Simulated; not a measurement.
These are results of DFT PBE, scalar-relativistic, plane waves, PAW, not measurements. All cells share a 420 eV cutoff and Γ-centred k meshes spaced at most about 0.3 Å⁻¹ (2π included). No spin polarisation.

All energies are static (0 K, no zero-point motion).

Compare these two cells of HfSn3O8, each relaxed at this level.

A.

```cif
data_structure
_symmetry_space_group_name_H-M 'Cmmm'
_symmetry_Int_Tables_number 65
_cell_length_a 7.3605
_cell_length_b 10.2684
_cell_length_c 3.5822
_cell_angle_alpha 90.000
_cell_angle_beta 90.000
_cell_angle_gamma 90.000
_cell_volume 270.75
loop_
_atom_site_label
_atom_site_type_symbol
_atom_site_symmetry_multiplicity
_atom_site_Wyckoff_symbol
_atom_site_fract_x
_atom_site_fract_y
_atom_site_fract_z
_atom_site_occupancy
Hf1 Hf 2 a 0.00000 0.00000 0.00000 1
Sn1 Sn 4 f 0.25000 0.25000 0.50000 1
Sn2 Sn 2 b 0.50000 0.00000 0.00000 1
O1 O 4 j 0.50000 0.62443 0.50000 1
O2 O 8 p 0.75104 0.87577 0.00000 1
O3 O 4 j 0.50000 0.12579 0.50000 1
```

B.

```cif
data_structure
_symmetry_space_group_name_H-M 'Pm-3m'
_symmetry_Int_Tables_number 221
_cell_length_a 5.1349
_cell_length_b 5.1349
_cell_length_c 5.1349
_cell_angle_alpha 90.000
_cell_angle_beta 90.000
_cell_angle_gamma 90.000
_cell_volume 135.39
loop_
_atom_site_label
_atom_site_type_symbol
_atom_site_symmetry_multiplicity
_atom_site_Wyckoff_symbol
_atom_site_fract_x
_atom_site_fract_y
_atom_site_fract_z
_atom_site_occupancy
Hf1 Hf 1 a 0.00000 0.00000 0.00000 1
Sn1 Sn 3 c 0.50000 0.00000 0.50000 1
O1 O 8 g 0.75078 0.24922 0.75078 1
```

Problem. Which placement of the atoms is lower in energy, and by how much?

Solution. A is lower, by 9 meV/atom. The two share one framework of sites and differ in which element sits where. A has Hf and Sn ordered on fluorite sites, space group Cmmm (No. 65), 11.3 Å³/atom and a gap of 0.75 eV on its mesh; B has Hf and Sn ordered on fluorite sites, space group Pm-3m (No. 221), 11.3 Å³/atom and a gap of 0.64 eV. Counting O atoms around Hf and Sn (those within 1.25 times the shortest such distance or 1.15 times the sum of covalent radii, 1.27 where that leaves under three), A and B both have Hf 8, Sn 8. In A, around Hf lie 8 O at 2.20–2.23 Å; around Sn on a site of symmetry 2/m lie 8 O at 2.21–2.25 Å; O on a site of symmetry m2m has 2 Hf at 2.20 Å, 2 Sn at 2.25 Å and 6 O at 2.56 Å; 3 more sites not described. In B, Hf has 8 O at 2.22 Å; Sn is surrounded by 8 O at 2.23 Å; O is surrounded by 1 Hf at 2.22 Å, 3 Sn at 2.23 Å and 6 O at 2.56–2.58 Å. Both come from invented guesses. Shaken at random and relaxed again, A falls into a cell with Hf and Sn ordered on anatase sites, space group Cm (No. 8), 177 meV/atom lower and the lowest form computed, so it is a saddle point or a shallow minimum.

These runs have no spin–orbit coupling, which can matter for Hf. Kohn–Sham gaps at this level usually fall short of measured ones. Cells without such a test can be saddle points.
